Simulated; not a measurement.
**Sb-123 nuclear quadrupole resonance in InSb at a changed volume**

Cell: a structure deposited in the COD, relaxed with PBE at fixed cell and then changed (volume scaled by 1.04, ions relaxed).

```xyz
4
Lattice="5.4275 0.0000 0.0000 0.0000 5.7872 0.0000 0.0000 0.0000 3.1033" Properties=species:S:1:pos:R:3 pbc="T T T"
In    0.0000    0.0000    0.5345
In    2.7137    2.8936   -0.5345
Sb    2.7137    0.0000    2.2187
Sb    0.0000    2.8936    0.8846
```

Atoms are numbered from 1 in the order listed; like atoms form one site, named after its first atom.

Computed with an electronic-structure code: DFT, PBE, plane waves and PAW, scalar-relativistic, 420 eV cutoff, Γ-centred 9×8×15 k-points, Fermi–Dirac smearing 0.05 eV.

Sb-123: I = 7/2, Q = -692.0 mb (year-2017 value). Static lattice, zero field.

Question: Predict the zero-field Sb-123 lines of each site.

Answer: For I = 7/2 and η = 0 the lines are |C_Q|/14 times 1, 2 and 3; η shifts the lowest up most.

```csv
site,atoms,V_zz (10²¹ V/m²),C_Q (MHz),η,line frequencies (MHz)
Sb,"3, 4",12.27,-205,0.84,"26.9, 34.6, 40.7"
```

Question: And for ¹²¹Sb (I = 5/2, Q = -543.0 mb) on Sb?

Answer: C_Q scales with Q to -161 MHz, with lines at 38.3, 43.8, 82.0 MHz.

The run finds no gap above 0.1 eV (a metal, or nearly one), so the gradients can move by 10 % or more with the k-mesh. Without spin–orbit coupling (the program notes it for In and Sb) the gradients can shift by some per cent, and by up to a factor of two, as the program warns. With these PAW files V_zz is typically within 2 to 3 % of all-electron values, but misses above 10 % occur on Sb. At this changed cell the PBE pressure is 10 GPa.

The run behind this (4 atoms in its input) needed 70 s on one thread of Intel Xeon Platinum 8259CL (Skylake/Cascade Lake), with a peak memory of 0.92 GiB. The command was `dft run input.yaml --threads 1 --pin off --max-ram 3072MiB --backend cpu --events-out ev --progress --plain --runs-dir out`. The host was shared, so the time is rough. The program was a development build.
